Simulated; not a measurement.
What a trial cell of Si3O relaxes into

These are results of DFT PBE, scalar-relativistic, plane waves, PAW, not measurements. Cutoff 420 eV, Γ-centred k mesh, Gaussian smearing, no spin polarisation in the final step.

Si3O was placed on the sites of a reported ReO3 cell (P6_322, No. 182), with O in place of Re, Si in place of O, at a guessed volume.

```yaml
crystal:
  lattice:
    - [5.43805, 0.00000, 0.00000]
    - [-2.71903, 4.70949, 0.00000]
    - [0.00000, 0.00000, 5.02527]
  atoms:
    - { symbol: Si, position: [0.33330, 0.00000, 0.00000] }
    - { symbol: Si, position: [0.33330, 0.33330, 0.50000] }
    - { symbol: Si, position: [0.00000, 0.33330, 0.00000] }
    - { symbol: Si, position: [0.66670, 0.00000, 0.50000] }
    - { symbol: Si, position: [0.66670, 0.66670, 0.00000] }
    - { symbol: Si, position: [0.00000, 0.66670, 0.50000] }
    - { symbol: O, position: [0.33333, 0.66667, 0.25000] }
    - { symbol: O, position: [0.66667, 0.33333, 0.75000] }
```

Cell and atoms relax at zero pressure; the relaxation can't lower the symmetry of the start. After a coarse first stage the cell is made exact in the group found at 0.06 Å.

Energies over the elements count from the elements' standard structures at the same level (O₂ as a molecule), with no empirical corrections.

(1) Which crystal results?

(2) What are its volume, energy, density and gap?

Results:

(1) It keeps P6_322 (No. 182), but not the shape of the type it started on. Conventional cell: a = 6.141 Å, c = 3.452 Å. Si is coordinated by 2 O at 2.17 Å, 2 Si at 2.52 Å and 4 Si at 2.76 Å; O has 6 Si at 2.17 Å.

```cif
data_structure
_symmetry_space_group_name_H-M 'P6_322'
_symmetry_Int_Tables_number 182
_cell_length_a 6.1407
_cell_length_b 6.1407
_cell_length_c 3.4518
_cell_angle_alpha 90.000
_cell_angle_beta 90.000
_cell_angle_gamma 120.000
_cell_volume 112.72
loop_
_atom_site_label
_atom_site_type_symbol
_atom_site_symmetry_multiplicity
_atom_site_Wyckoff_symbol
_atom_site_fract_x
_atom_site_fract_y
_atom_site_fract_z
_atom_site_occupancy
Si1 Si 6 g 0.35053 0.00000 0.00000 1
O1 O 2 c 0.33333 0.66667 0.25000 1
```

(2) The volume per atom is 14.09 Å³, the density is 2.95 g/cm³ and the energy over the elements is 0.19 eV/atom. The gap on the 6×6×10 mesh is 0 eV (a metal).

The final run used a 6×6×10 mesh on its 8-atom cell and 0.10 eV smearing. For metals, differences of a few meV/atom aren't resolved. A structure relaxed within its symmetry needn't be a true minimum. The steps took of the order of 10 core-minutes in all.

Hardware used for the timed run behind this: one thread of Intel Xeon Platinum 8375C (Ice Lake). The host was shared, and the program was a development build.
